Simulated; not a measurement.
Method: DFT PBE, scalar-relativistic, plane waves, PAW. Cutoff 420 eV, Γ-centred meshes of about 0.25 Å⁻¹ or finer for metals and 0.3 Å⁻¹ for insulators (2π included), Gaussian smearing. No spin polarisation.

These are static total energies at zero pressure.

Two forms of Be₃Te₂S were relaxed alike.

A.

```yaml
crystal:
  lattice:
    - [3.30649, -5.72762, 0.00000]
    - [3.30649, 5.72762, 0.00000]
    - [-2.17752, 0.00000, 6.23073]
  atoms:
    - { symbol: Be, position: [0.34357, 0.88332, 0.38668] }
    - { symbol: Be, position: [0.88332, 0.34357, 0.88668] }
    - { symbol: Be, position: [0.03571, 0.17173, 0.35204] }
    - { symbol: Be, position: [0.57607, 0.74195, 0.88793] }
    - { symbol: Be, position: [0.17173, 0.03571, 0.85204] }
    - { symbol: Be, position: [0.74195, 0.57607, 0.38793] }
    - { symbol: Te, position: [0.75343, 0.24529, 0.49965] }
    - { symbol: Te, position: [0.24529, 0.75343, 0.99965] }
    - { symbol: Te, position: [0.41437, 0.58553, 0.49943] }
    - { symbol: Te, position: [0.58553, 0.41437, 0.99943] }
    - { symbol: S, position: [0.92219, 0.07683, 0.99927] }
    - { symbol: S, position: [0.07683, 0.92219, 0.49927] }
```

B.

```yaml
crystal:
  lattice:
    - [-1.91658, 1.91658, 8.07723]
    - [1.91658, -1.91658, 8.07723]
    - [1.91658, 1.91658, -8.07723]
  atoms:
    - { symbol: Be, position: [0.56866, 0.06867, 0.50000] }
    - { symbol: Be, position: [0.93134, 0.43134, 0.50000] }
    - { symbol: Be, position: [0.25000, 0.75000, 0.50000] }
    - { symbol: Te, position: [0.65994, 0.65994, 0.00000] }
    - { symbol: Te, position: [0.34006, 0.34006, 0.00000] }
    - { symbol: S, position: [0.00000, 0.00000, 0.00000] }
```

Problem. Which form is favoured at zero pressure, and by what margin per atom?

Solution. A is lower, by 27 meV/atom. A has Te and S ordered on zinc blende sites, space group Cc (No. 9), 19.7 Å³/atom and a gap of 2.02 eV on its mesh; B has Te and S ordered on zinc blende sites, space group I-4m2 (No. 119), 19.8 Å³/atom and a gap of 1.90 eV. In A, Be on its first site is surrounded by 1 S at 2.13 Å and 3 Te at 2.42–2.44 Å; Te on its first site has 4 Be at 2.42–2.45 Å; around S lie 4 Be at 2.13–2.20 Å; 3 more sites not described. In B, around Be on a site of symmetry 2mm lie 2 S at 2.21 Å and 2 Te at 2.42 Å; Te is surrounded by 4 Be at 2.41–2.42 Å; S is surrounded by 4 Be at 2.21 Å; 1 more site not described. Both come from trial cells of a structure search.

Spin–orbit coupling, which can matter for Te, is left out. Kohn–Sham gaps at this level usually fall short of measured ones. The missing spin–orbit coupling can work the other way here. With atoms moved at random, A came back. B had no clear such test and can be a saddle point.

Cost: of two of the runs behind this (PBE cell relaxation; inputs of 6 to 12 atoms), the shorter took 1.7 min of wall time and the longer 7.6 min, on one thread of AMD EPYC 7R43 (Zen 3). Launch command: `dft run input.yaml --threads 1 --pin off --max-ram 2560MiB --backend cpu --events-out ev --progress --plain --runs-dir out`. The hosts were shared with other jobs. The program was a development build.
